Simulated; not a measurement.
Computed with an electronic-structure code, DFT PBE, scalar-relativistic, plane waves, PAW. Settings: cutoff 420 eV, Γ-centred meshes spaced at most about 0.3 Å⁻¹ (2π included), Gaussian smearing. No spin polarisation.

Temperature and zero-point effects are left out.

Question: Which of these relaxed structures of Al2In3N5 is the lowest in energy?
A.

```
Al In N
1.0
    -1.59613    1.59613   11.22303
     1.59613   -1.59613   11.22303
     1.59613    1.59613  -11.22303
Al In N
2 3 5
Cartesian
  0.0000 0.0000 13.4011
  0.0000 0.0000 9.0450
  0.0000 0.0000 0.0000
  0.0000 0.0000 4.4095
  0.0000 0.0000 18.0366
  0.0000 0.0000 20.2476
  0.0000 0.0000 11.2230
  0.0000 0.0000 2.1985
  0.0000 0.0000 15.5171
  0.0000 0.0000 6.9290
```

B.

```
Al In N
1.0
     1.57423    0.90888   13.02182
    -1.57423    0.90888   13.02182
     0.00000   -1.81776   13.02182
Al In N
2 3 5
Direct
  0.80361 0.80361 0.80361
  0.19639 0.19639 0.19639
  0.40492 0.40492 0.40492
  0.59508 0.59508 0.59508
  0.00000 0.00000 0.00000
  0.10878 0.10878 0.10878
  0.50000 0.50000 0.50000
  0.89122 0.89122 0.89122
  0.29751 0.29751 0.29751
  0.70249 0.70249 0.70249
```

C.

```
Al In N
1.0
    -1.57460    2.26327    7.95147
     1.57460   -2.26327    7.95147
     1.57460    2.26327   -7.95147
Al In N
2 3 5
Direct
  0.40315 0.90315 0.50000
  0.59685 0.09685 0.50000
  0.00000 0.50000 0.50000
  0.19998 0.69998 0.50000
  0.80002 0.30002 0.50000
  0.31552 0.31552 0.00000
  0.50000 0.50000 0.00000
  0.68448 0.68448 0.00000
  0.89935 0.89935 0.00000
  0.10065 0.10065 0.00000
```

Answer: B. The next of these, C, lies 51 meV/atom higher. Forms: B R-3m; C Immm; A I4/mmm. Counting N atoms around Al and In (those within 1.25 times the shortest such distance or 1.15 times the sum of covalent radii, 1.27 where that leaves under three; a plus sign parts nearer from farther groups; a slash parts the counts of unlike sites): B has Al 6, In 6; C has Al 6, In 6; A has Al 6, In 5+1/6. All come from invented guesses.

Cells relaxed within their symmetry can be saddle points. Some structure types and database cells were kept out of the candidates from the start, so a known form may be missing.
